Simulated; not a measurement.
TiS:

```xyz
2
Lattice="0.0000 2.9610 2.9610 2.9610 0.0000 2.9610 2.9610 2.9610 0.0000" Properties=species:S:1:pos:R:3 pbc="T T T"
Ti    0.0000    0.0000    0.0000
S     1.4805    1.4805    1.4805
```

The cell comes from a database or a generator and needn't be the stable form of this composition.

Program: an electronic-structure code. Alike in all runs: task single point; cell as given; k mesh 6 × 6 × 6; smearing gaussian 0.05 eV; basis error allowed 0.001 eV/atom.

Problem. Order these runs on this cell by their pressure, lowest first.
A. level LDA+U; potentials or basis all-electron LAPW, scalar-relativistic; spin collinear, ferromagnetic start; U Ti d U = 2 eV; fixed moment (μB) 2.0; cutoff (eV) 223
B. level PBE+U; potentials or basis all-electron LAPW, scalar-relativistic; spin collinear, ferromagnetic start; U Ti d U = 6 eV; cutoff (eV) 222
C. level PBE+U; potentials or basis all-electron LAPW, relativistic spinors; spin non-collinear, random start, SOC; U Ti d U = 2 eV; cutoff (eV) 225

Solution. A (-7.3 GPa), C (-2.6 GPa), B (2.7 GPa).

Caveats: U is the effective U less J, on atomic orbitals that reach past the spheres; the total moment is fixed, so each spin has its own Fermi level (some runs).

Wall-clock times with 2 atoms in the input: PBE+U single point, 54 s; LDA+U single point, 55 s; PBE+U single point with spin-orbit coupling, 6.7 min. They ran on one thread of Arm Neoverse V2. This isn't a like-for-like benchmark. The hosts were shared with other jobs. The program was a development build.
